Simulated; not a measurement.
# SnGeO₂ under compression: one row to predict

The cell was found from a structure generator's guess, not taken from experiment.

Computed with DFT PBE, scalar-relativistic, plane waves, PAW. Cutoff 420 eV, Γ-centred 8×4×6 mesh (8-atom cell), Gaussian smearing of 0.02 eV, no spin polarisation.

```cif
data_structure
_symmetry_space_group_name_H-M 'Pmn2_1'
_symmetry_Int_Tables_number 31
_cell_length_a 3.3646
_cell_length_b 9.8517
_cell_length_c 4.3252
_cell_angle_alpha 90.000
_cell_angle_beta 90.000
_cell_angle_gamma 90.000
_cell_volume 143.37
loop_
_atom_site_label
_atom_site_type_symbol
_atom_site_symmetry_multiplicity
_atom_site_Wyckoff_symbol
_atom_site_fract_x
_atom_site_fract_y
_atom_site_fract_z
_atom_site_occupancy
Sn1 Sn 2 a 0.00000 0.38293 0.24897 1
Ge1 Ge 2 a 0.50000 0.10410 0.81489 1
O1 O 2 a 0.50000 0.52337 0.25024 1
O2 O 2 a 0.00000 0.00055 0.68587 1
```

The cell was set to several volumes, with shape and atoms relaxed at each where symmetry leaves them free. Pressure is positive in compression, and energies count from the lowest row.

```
row  V (Å³/atom)  P (GPa)  ΔE (meV/atom)  gap on mesh (eV)
  1       15.771     3.37           18.2              0.44
  2       16.308     2.15            9.1              0.63
  3       16.846        ?              ?                 ?
  4       17.384     0.54            0.8              0.98
  5       17.921     0.00            0.0              1.14
  6       18.459    -0.33            0.5              1.30
  7       18.997    -0.53            1.7              1.44
  8       19.713    -0.58            4.1              1.62
```

Question: Find B = −V·ΔP/ΔV from rows 4 and 6 and from rows 1 and 2, and from the two its slope B′ and its value B0 at zero pressure.

Answer: Rows 4 and 6 give −(17.384 + 18.459)/2 × (-0.33 − (0.54))/(18.459 − 17.384) = 14.5 GPa at a mean pressure of 0.11 GPa. Rows 1 and 2 give −(15.771 + 16.308)/2 × (2.15 − (3.37))/(16.308 − 15.771) = 36.4 GPa at a mean pressure of 2.76 GPa. So B′ = (36.4 − 14.5)/(2.76 − (0.11)) = 8.26 and B0 = 14.5 − 8.26 × (0.11) = 13.6 GPa. A third-order Birch–Murnaghan fit to all the energies gives B0 = 12.3 GPa and B′ = 13.0.

Question: Estimate the pressure and energy of row 3.

Answer: From row 5, V0 = 17.921 × (1 + (0.00)/13.6) = 17.921 Å³/atom. Murnaghan's form P = (B0/B′)·[(V0/V)^B′ − 1] gives (13.6/8.26) × [(17.921/16.846)^8.26 − 1] = 1.10 GPa; the computed pressure is 1.23 GPa, so the estimate is off by -0.13 GPa. The work of compression from row 4, with the mean of the two pressures, gives ΔE = 0.8 + (1.10 + 0.54)/2 × (17.384 − 16.846)/160.2 × 1000 = 3.6 meV/atom (1 eV/Å³ = 160.2 GPa); the computed value is 3.6 meV/atom.

Question: Fit the gap against pressure through the other rows and estimate it at the computed pressure of row 3.

Answer: Over the 7 rows the mean pressure is 0.6600 GPa and the mean gap is 1.079 eV. The sums of products of deviations are S_xx = 13.95 and S_xy = -3.748, so the slope is -3.748/13.95 = -0.2687 (r = -0.96, rms misfit 0.11 eV). At 1.23 GPa the line gives 1.079 + (-0.2687) × (1.23 − 0.6600) = 0.93 eV. The computed value is 0.80 eV, so the line is off by +0.13 eV, less than the largest miss among the fitted rows (0.21 eV). The rows follow a line poorly: the gap bends, or the lowest transition changes along the series.

Weakly bound directions are ill-defined at this level, which has no dispersion term. Kohn–Sham gaps at this level usually fall short of measured ones. All volumes keep the k mesh of the relaxed cell. This cell was reached by moving the atoms of another relaxed cell at random and relaxing again, last within the group found; it had no such test of its own.

Wall time of the runs with 8 atoms in the input, where recorded: PBE cell relaxation, 46 s; PBE fixed-volume relaxation (7 runs), 67 s to 2.2 min each. They ran on 4 threads of Arm Neoverse V2. Launch command: `dft run input.yaml --threads 4 --pin off --max-ram 8192MiB --backend cpu --events-out ev --progress --plain --runs-dir out`. This isn't a like-for-like benchmark. The hosts were shared, so the times are rough. The program was a development build.
